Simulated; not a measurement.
Method: DFT PBE, scalar-relativistic, plane waves, PAW. Settings: cutoff 420 eV, Γ-centred meshes spaced at most about 0.3 Å⁻¹, and about 0.25 Å⁻¹ or finer for metals (2π included), Gaussian smearing. No spin polarisation.

All energies are static (0 K, no zero-point motion).

Compare these two cells of Zn₄SeO₃, each relaxed at this level.

A. Space group P-43m (No. 215), cubic, a = 4.892 Å. Around Zn lie 3 O at 2.05 Å and 1 Se at 2.35 Å; around Se lie 4 Zn at 2.35 Å; O is surrounded by 4 Zn at 2.05 Å.

B. Space group P6_3mc (No. 186), hexagonal, a = 6.936 Å, c = 5.606 Å. Zn on a site of symmetry 3m has 3 O at 2.10 Å and 1 Se at 2.46 Å; Zn on a site of symmetry m has 3 O at 2.00–2.02 Å and 1 Se at 2.39 Å; Se is surrounded by 4 Zn at 2.39–2.46 Å; O has 4 Zn at 2.00–2.10 Å.

Question: Which is lower in energy, and by how much?

Answer: B is lower, by 50 meV/atom. A has Se and O ordered on zinc blende sites, space group P-43m (No. 215), 14.6 Å³/atom and no gap on its mesh; B has Se and O ordered on wurtzite sites, space group P6_3mc (No. 186), 14.6 Å³/atom and a gap of 0.59 eV. Both come from invented guesses.

Kohn–Sham gaps at this level usually fall short of measured ones. The zero gap of P-43m may come from the functional, which often closes small gaps. Cells relaxed within their symmetry can be saddle points.
